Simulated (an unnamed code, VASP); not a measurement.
**One calculation of CsH, two programs**

The input POSCAR:

```
CsH
1.0
    0.0000000000      3.1892664303      3.1892664303
    3.1892664303      0.0000000000      3.1892664303
    3.1892664303      3.1892664303      0.0000000000
Cs H
1 1
Direct
    0.0000000000      0.0000000000      0.0000000000
    0.5000000000      0.5000000000      0.5000000000
```

The input INCAR.step1:

```
SYSTEM = CsH
PREC     = Accurate       ! precision mode
ENCUT    = 520            ! plane-wave cutoff, eV
EDIFF    = 1E-5           ! SCF threshold, eV
ISMEAR   = 0              ! smearing method
SIGMA    = 0.01           ! smearing width, eV
LREAL    = .False.        ! projectors in reciprocal space
LASPH    = .True.         ! aspherical terms in the spheres
NELM     = 80             ! most SCF steps
ALGO     = Normal         ! electronic algorithm
ISIF     = 2              ! what is computed and relaxed
LWAVE    = .True.         ! write WAVECAR
NBANDS   = 12             ! bands
GGA      = PE             ! functional
```

The input INCAR.step2:

```
SYSTEM = CsH
PREC     = Accurate       ! precision mode
ENCUT    = 520            ! plane-wave cutoff, eV
EDIFF    = 1E-6           ! SCF threshold, eV
ISMEAR   = 0              ! smearing method
SIGMA    = 0.01           ! smearing width, eV
LREAL    = .False.        ! projectors in reciprocal space
LASPH    = .True.         ! aspherical terms in the spheres
NELM     = 80             ! most SCF steps
ALGO     = Normal         ! electronic algorithm
ISIF     = 2              ! what is computed and relaxed
LWAVE    = .False.        ! write WAVECAR
LCHARG   = .True.         ! write CHGCAR
GGA      = PE             ! functional
LHFCALC  = .True.         ! exact exchange
HFSCREEN = 0.2079         ! screening, 1/A
PRECFOCK = Normal       
LELF     = .True.         ! ELF
LVHAR    = .True.       
NBANDS   = 12             ! bands
ISTART   = 1
```

KPOINTS

```
regular mesh
0
Gamma
  4 4 4
  0 0 0
```

Input for the unnamed code:

```yaml
crystal:
  lattice:
    - [0.0, 3.1892664303, 3.1892664303]
    - [3.1892664303, 0.0, 3.1892664303]
    - [3.1892664303, 3.1892664303, 0.0]
  atoms:
    - { symbol: Cs, position: [0.0, 0.0, 0.0] }
    - { symbol: H, position: [0.5, 0.5, 0.5] }
kpoints:
  mp_grid: { grid: [4, 4, 4] }
hamiltonian:
  xc: hse06
scf:
  occupations: { method: fixed }
  n_extra_bands: 4
output:
  forces: true
  stress: true
  eigenvalues: true
```

The cell was built by a generator and needn't be a form met in nature.

Alike in both runs: task single point; functional HSE06; k mesh 4 × 4 × 4; no spin polarisation.

|  | VASP | unnamed code |
| --- | --- | --- |
| version | VASP 6.6.1 | unnamed code |
| potentials or method | VASP PAW PBE potentials, release 64 (Cs_sv, H) | plane waves, PAW |
| plane-wave cutoff (eV) | 520 | 420 |
| occupations | gaussian, width 0.01 eV | fixed |
| valence electrons in the cell | 10 | 10 |

The unnamed code gave:

| Property | Result |
| --- | --- |
| gap on the k mesh at the Fermi level (eV) | 3.26 |
| pressure (GPa) | 0.1 |

Question: Which values does VASP return?

Answer: gap on the k mesh at the Fermi level (eV): 3.25; pressure (GPa): 0.1.

The unnamed code warned: «stress_exchange_threshold_loose».

Caveats: the k mesh is coarse (spacing up to 0.43 Å⁻¹), so the values aren't converged, least of all with exact exchange; the PAW data sets were made with another functional, which shifts forces and pressure a little (VASP); spin-orbit coupling is left out, which moves the levels of the heavy elements. A k mesh can miss the band edges.

How long it took:

|  | unnamed code | VASP |
| --- | --- | --- |
| wall time | 14 s | not given |
| run on | 4 threads | 1 core |
| processor | not recorded | Intel Xeon Platinum 8559C (Emerald Rapids) |
| launch command | `dft run input.yaml --threads 4 --pin off --max-ram 3686MiB --backend cpu --events-out ev --progress --plain --runs-dir out` | `mpirun -np 1 vasp_std > vasp.out` |

Each time is that of a single run on a shared host, so it is rough. A run may also have computed things that aren't shown. The unnamed code was a development build.
